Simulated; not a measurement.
Relaxing an invented Ba3InBP2 structure

Computed with an electronic-structure code, DFT PBE, scalar-relativistic, plane waves, PAW. Cutoff 420 eV, Gaussian smearing, Γ-centred meshes. Cell and atoms relax first on a coarse mesh, the cell is then made exact in the group found at 0.06 to 0.08 Å, and last on a converged mesh; the steps can't lower the symmetry of their start. No spin polarisation.

The cell of Ba3InBP2 is invented: random cell by space group and Wyckoff sites (P6/mmm, No. 191). Lengths were set from tabulated atomic sizes, so they are only a guess.

```
Ba In B P
1.0
     7.11227    0.00000    0.00000
    -3.55614    6.15941    0.00000
     0.00000    0.00000    4.73665
Ba In B P
3 1 1 2
Direct
  0.50000 0.00000 0.00000
  0.00000 0.50000 0.00000
  0.50000 0.50000 0.00000
  0.00000 0.00000 0.00000
  0.00000 0.00000 0.50000
  0.33333 0.66667 0.50000
  0.66667 0.33333 0.50000
```

Formation energies are uncorrected and refer to the elements' standard structures at the same level. The references include black phosphorus.

Question: Which structure results?

Answer: The symmetry stays P6/mmm (No. 191). The volume per atom grows by 25.2 %, from 29.6 to 37.1 Å³. The shortest distance goes from 2.37 Å (In–B) to 2.09 Å (In–B). The ratio c/a of the conventional cell changes by a factor of 0.74. Conventional cell: a = 8.470 Å, c = 4.183 Å. Ba is surrounded by 4 P at 3.22 Å; around In lie 2 B at 2.09 Å; around B lie 2 In at 2.09 Å; P is surrounded by 6 Ba at 3.22 Å.

```yaml
crystal:
  lattice:
    - [8.46984, 0.00000, 0.00000]
    - [-4.23492, 7.33510, 0.00000]
    - [0.00000, 0.00000, 4.18296]
  atoms:
    - { symbol: Ba, position: [0.50000, 0.00000, 0.00000] }
    - { symbol: Ba, position: [0.00000, 0.50000, 0.00000] }
    - { symbol: Ba, position: [0.50000, 0.50000, 0.00000] }
    - { symbol: In, position: [0.00000, 0.00000, 0.00000] }
    - { symbol: B, position: [0.00000, 0.00000, 0.50000] }
    - { symbol: P, position: [0.33333, 0.66667, 0.50000] }
    - { symbol: P, position: [0.66667, 0.33333, 0.50000] }
```

Question: How does it come out in energy, and is it a metal?

Answer: The energy over the elements is −0.17 eV/atom and the gap on the 6×6×8 mesh of the 7-atom cell is 0 eV (a metal).

The last run used Gaussian smearing of 0.10 eV. The reference form of P is held partly by dispersion forces, which this level lacks. Symmetry constrained the relaxation, so the result can be a saddle point. Another cell of the same search, in R32, lies 276 meV/atom lower, so this cell isn't the stable form at this level.

Cost: 3 of the runs behind this (PBE cell relaxation; inputs of 7 atoms) needed 40 s to 1.9 min of wall time each, on one thread of Intel Xeon 6975P-C (Granite Rapids). Launch command: `dft run input.yaml --threads 1 --pin off --max-ram 2560MiB --backend cpu --events-out ev --progress --plain --runs-dir out`. The hosts were shared with other jobs. The program was a development build.
